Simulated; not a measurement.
All numbers below come from DFT PBE+D3(BJ), scalar-relativistic, plane waves, PAW. Cutoff 420 eV, Γ-centred 12×12×4 mesh (6-atom cell), Gaussian smearing of 0.10 eV, no spin polarisation.

Formation energies are uncorrected and refer to the elements' standard structures at the same level.

Question: Propose a candidate for a hexagonal metal with formula TaSeS, with a formation energy near −0.90 eV/atom and about 22 Å³ per atom, in a cell of 6 atoms.

Answer: TaSeS, space group P6_3mc (No. 186). Around Ta lie 3 S at 2.47 Å and 3 Se at 2.59 Å; around Se lie 3 Ta at 2.59 Å; around S lie 3 Ta at 2.47 Å.

```
Ta Se S
1.0
     3.38691    0.00000    0.00000
    -1.69345    2.93315    0.00000
     0.00000    0.00000   13.10698
Ta Se S
2 2 2
Direct
  0.00000 0.00000 0.12021
  0.00000 0.00000 0.62021
  0.66667 0.33333 0.25024
  0.33333 0.66667 0.75024
  0.33333 0.66667 0.00542
  0.66667 0.33333 0.50542
```

| Property | Result |
| --- | --- |
| Volume per atom | 21.7 Å³ |
| Density | 7.4 g/cm³ |
| Energy over the elements | −0.90 eV/atom |
| Gap on the 12×12×4 mesh of the 6-atom cell | 0 eV (a metal) |

It was reached by relaxing an invented guess, and it needn't be the stable form of this composition. The answer needn't be unique; the calculation gave this one.

Spin–orbit coupling, which can matter for Ta, is left out. Symmetry constrained the relaxation, so the result can be a saddle point.

Wall time of the runs with 6 atoms in the input, where recorded: PBE+D3(BJ) single point (3 runs), 12 to 49 s each; PBE+D3(BJ) cell relaxation (2 runs), 61 s to 4.9 min each. They ran on one thread of Intel Xeon at 2.5 GHz (Skylake/Cascade Lake). The times give a sense of scale, and aren't a controlled comparison. The hosts were shared, and the program was a development build.
